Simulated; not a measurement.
# CaO (rocksalt): from the first guess to the electronic structure

What volume does CaO (rocksalt) take, and is it a metal or an insulator at this level? The pressure is brought towards zero step by step, and the electronic structure follows.

Computed with an electronic-structure code (DFT PBEsol, scalar-relativistic, plane waves, PAW, unless a step's input says otherwise).

## 1. The system as given

The structure is cubic, space group Fm-3m (No. 225). The conventional cell has a = 4.914 Å, b = 4.914 Å, c = 4.914 Å, α = 90.00°, β = 90.00°, γ = 90.00°. Around Ca (site symmetry m-3m) lie 6 O at 2.46 Å. O (site symmetry m-3m) is surrounded by 6 Ca at 2.46 Å.

Coordinates:

```xyz
2
Lattice="0.0000 2.4571 2.4571 2.4571 0.0000 2.4571 2.4571 2.4571 0.0000" Properties=species:S:1:pos:R:3 pbc="T T T"
Ca    2.4571    2.4571    2.4571
O     0.0000    0.0000    0.0000
```

## 2. The first run

The input, input.yaml:

```yaml
crystal:
  lattice:
    - [0.0, 2.4571348868, 2.4571348868]
    - [2.4571348868, 0.0, 2.4571348868]
    - [2.4571348868, 2.4571348868, 0.0]
  atoms:
    - { symbol: Ca, position: [0.5, 0.5, 0.5] }
    - { symbol: O, position: [0.0, 0.0, 0.0] }
basis:
  ecutwfc: 420
  ecutrho_ratio: 4
kpoints:
  mp_grid: { grid: [12, 12, 12] }
hamiltonian:
  xc: pbesol
scf:
  occupations: { method: gaussian, width: 0.05 }
output:
  forces: true
  stress: true
  eigenvalues: true
```

After this run come: A step to a new volume; A step to a new volume; The electronic structure.

What does the calculation give? Wanted: space group; conventional cell; volume; pressure; gap.

As calculated:

```
         quantity                                                                      value
      space group                                                            Fm-3m (No. 225)
conventional cell  a = 4.767 Å, b = 4.767 Å, c = 4.767 Å, α = 90.00°, β = 90.00°, γ = 90.00°
           volume                                                             13.540 Å³/atom
         pressure                                                                   0.02 GPa
              gap                                              3.54 eV on the path, indirect
```

Over the 3 runs shown the cell moved from 14.83 to 13.54 Å³/atom, a change of -8.7 %, where the pressure is zero within 0.02 GPa. The valence top lies at Γ and the conduction bottom at X, 3.54 eV higher: an indirect gap; the top 0.5 eV of the valence band is led by O 2p (99 % of the projected weight), the lowest 1.5 eV of the conduction band by O 2p (78 % of the projected weight). It is the Kohn-Sham gap of a semilocal functional; such gaps usually fall short of measured ones. A measured lattice constant a of CaO is 4.8105 Å (a printed reference work, textbook); the calculated 4.767 Å misses it by -0.9 %. The calculation is for 0 K without zero-point motion.

**Sources of the measured values.**

From a printed reference work, textbook, for a bulk crystal of CaO: lattice constant a 4.8105 Å.

Run times: 4 timed runs behind this (PBEsol single point; inputs of 2 atoms) took 0.6 to 1.9 s of wall time each, on 4 threads (processor not recorded). The program was a development build.
